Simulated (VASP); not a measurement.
# Settings for HCl₂: free-energy profile by umbrella sampling

HCl₂, molecule in box, 3 atoms in the cell. PBE, umbrella sampling on a machine-learned force field; PAW potentials Cl, H (PBE set). VASP 6.6.1.

Wanted: highest less lowest point of the profile within 0.02 eV.

Temperature (K): 300; Force field (from an earlier run): trained on the fly.

Highest less lowest point of the profile: along H3 from Cl1 to Cl2 (difference of the two bonds).

The series start from Relative spring stiffness: 3; Windows: 19; Time per window (ps): 10. Each series keeps the choices made before it, and each single choice may use up half of a tolerance. Times cover all steps of a run.

## Relative spring stiffness

| Relative spring stiffness | Highest less lowest point of the profile (eV) |
|---|---|
| 1 | no result |
| 3 | 0.093 |
| 8 (reference) | 0.096 |

Chosen: 3, the loosest value from which every tighter one stays within half of the tolerance.

## Windows

| Windows | Highest less lowest point of the profile (eV) |
|---|---|
| 7 | 0.092 |
| 13 | 0.093 |
| 19 | 0.093 |
| 25 (reference) | 0.090 |

Chosen: 7.

## Time per window (ps)

| Time per window (ps) | Highest less lowest point of the profile (eV) |
|---|---|
| 1 | 0.099 |
| 3 | 0.114 |
| 10 | 0.092 |
| 30 (reference) | 0.092 |

Chosen: 10.

## All choices together

| Input | Highest less lowest point of the profile (eV) |
|---|---|
| five windows (naive) | 0.095 |
| chosen settings | 0.092 |
| reference settings throughout | 0.090 |

The tolerance is met.

The naive input against the chosen one: 5 runs instead of 7.

## The input

INCAR.step1:
```
SYSTEM = HCl2
PREC = Normal ; ENCUT = 260
ISYM = 0 ; ISMEAR = 0
SIGMA = 0.05 ; LWAVE = .FALSE.
LCHARG = .FALSE. ; ML_LMLFF = .TRUE.
ML_MODE = run ; NWRITE = 0
IBRION = 0 ; ISIF = 2
TEBEG = 300 ; POTIM = 0.5
RANDOM_SEED = 227358 0 0 ; MDALGO = 1
ANDERSEN_PROB = 0.01 ; SPRING_K = 6.5
SPRING_R0 = -0.48975 ; NSW = 20000
ML_OUTBLOCK = 10
```

INCAR.step2, as INCAR.step1 but for:
```
- RANDOM_SEED = 227358 0 0
- SPRING_R0 = -0.48975
+ RANDOM_SEED = 932665 0 0
+ SPRING_R0 = -0.32642
```

INCAR.step3 to INCAR.step7 change the same tags again: RANDOM_SEED = 831285 0 0, 737451 0 0, 647465 0 0, 969781 0 0, 892153 0 0; SPRING_R0 = -0.16309, 0.00025, 0.16358, 0.32691, 0.49025.

KPOINTS:
```
k-points
0
Gamma
  1 1 1
```

ICONST:
```
R 3 1 0
R 3 2 0
S 1.0 -1.0 8
S 1.0 -1.0 7
```

POSCAR.step1:
```
HCl2
   1.00000000000000
     9.5000000000000000    0.0000000000000000    0.0000000000000000
     0.0000000000000000    8.0000000000000000    0.0000000000000000
     0.0000000000000000    0.0000000000000000    8.0000000000000000
  Cl              H
     2     1
Direct
  0.3331938274    0.5363093143    0.5455363132
  0.6667918924    0.4633629703    0.4544923183
  0.4747170717    0.5116185707    0.4989853414
```

POSCAR.step2:
```
HCl2
   1.00000000000000
     9.5000000000000000    0.0000000000000000    0.0000000000000000
     0.0000000000000000    8.0000000000000000    0.0000000000000000
     0.0000000000000000    0.0000000000000000    8.0000000000000000
  Cl              H
     2     1
Direct
  0.3539754400    0.5348823300    0.5891767900
  0.6456331500    0.4653371700    0.4102254100
  0.4880872100    0.4922182600    0.5211942900
```

POSCAR.step3:
```
HCl2
   1.00000000000000
     9.5000000000000000    0.0000000000000000    0.0000000000000000
     0.0000000000000000    8.0000000000000000    0.0000000000000000
     0.0000000000000000    0.0000000000000000    8.0000000000000000
  Cl              H
     2     1
Direct
  0.3661586100    0.5234933200    0.6059292000
  0.6337016900    0.4770246900    0.3944639300
  0.4791633400    0.4816353700    0.4860630000
```

POSCAR.step4:
```
HCl2
   1.00000000000000
     9.5000000000000000    0.0000000000000000    0.0000000000000000
     0.0000000000000000    8.0000000000000000    0.0000000000000000
     0.0000000000000000    0.0000000000000000    8.0000000000000000
  Cl              H
     2     1
Direct
  0.3681973500    0.5664058100    0.5983096400
  0.6313725500    0.4341725100    0.4018435400
  0.4894591100    0.4794967500    0.4945696700
```

POSCAR.step5:
```
HCl2
   1.00000000000000
     9.5000000000000000    0.0000000000000000    0.0000000000000000
     0.0000000000000000    8.0000000000000000    0.0000000000000000
     0.0000000000000000    0.0000000000000000    8.0000000000000000
  Cl              H
     2     1
Direct
  0.3724941800    0.5862564000    0.5913071600
  0.6264475800    0.4137475200    0.4086316700
  0.5117286000    0.4998610900    0.5021690100
```

POSCAR.step6:
```
HCl2
   1.00000000000000
     9.5000000000000000    0.0000000000000000    0.0000000000000000
     0.0000000000000000    8.0000000000000000    0.0000000000000000
     0.0000000000000000    0.0000000000000000    8.0000000000000000
  Cl              H
     2     1
Direct
  0.3592068500    0.6105064100    0.5628079800
  0.6391097800    0.3891979900    0.4366121700
  0.5338912800    0.5104799300    0.5205578300
```

POSCAR.step7:
```
HCl2
   1.00000000000000
     9.5000000000000000    0.0000000000000000    0.0000000000000000
     0.0000000000000000    8.0000000000000000    0.0000000000000000
     0.0000000000000000    0.0000000000000000    8.0000000000000000
  Cl              H
     2     1
Direct
  0.3394985700    0.5801657500    0.5456128100
  0.6592838500    0.4203371600    0.4549898600
  0.5173774100    0.4821703900    0.4786340000
```

Commands (each step's output is kept before the next begins):
```
cat potpaw_PBE.64/Cl/POTCAR potpaw_PBE.64/H/POTCAR > POTCAR
cp ../ML_FF ML_FF
# POSCAR: frame 0 of ../XDATCAR.path
cp INCAR.step1 INCAR
cp POSCAR.step1 POSCAR
mpirun -np 4 vasp_gam > vasp.out
# POSCAR: frame 60 of ../XDATCAR.path
cp INCAR.step2 INCAR
cp POSCAR.step2 POSCAR
mpirun -np 4 vasp_gam > vasp.out
# POSCAR: frame 120 of ../XDATCAR.path
cp INCAR.step3 INCAR
cp POSCAR.step3 POSCAR
mpirun -np 4 vasp_gam > vasp.out
# POSCAR: frame 180 of ../XDATCAR.path
cp INCAR.step4 INCAR
cp POSCAR.step4 POSCAR
mpirun -np 4 vasp_gam > vasp.out
# POSCAR: frame 240 of ../XDATCAR.path
cp INCAR.step5 INCAR
cp POSCAR.step5 POSCAR
mpirun -np 4 vasp_gam > vasp.out
# POSCAR: frame 300 of ../XDATCAR.path
cp INCAR.step6 INCAR
cp POSCAR.step6 POSCAR
mpirun -np 4 vasp_gam > vasp.out
# POSCAR: frame 360 of ../XDATCAR.path
cp INCAR.step7 INCAR
cp POSCAR.step7 POSCAR
mpirun -np 4 vasp_gam > vasp.out
```

The naive input happens to agree within the tolerance here, in 39 s.

Limits: ML_FF is the force field of an earlier training run on this subject; XDATCAR.path is a slow pass along the coordinate on that force field; the nuclei move classically; forces come from a force field fitted to DFT on this subject alone; the cell's charge of -1 is balanced by a uniform background.

The chosen input took VASP 6.6.1 45 s on 4 cores (AMD EPYC 7R43 (Zen 3)), a shared host.
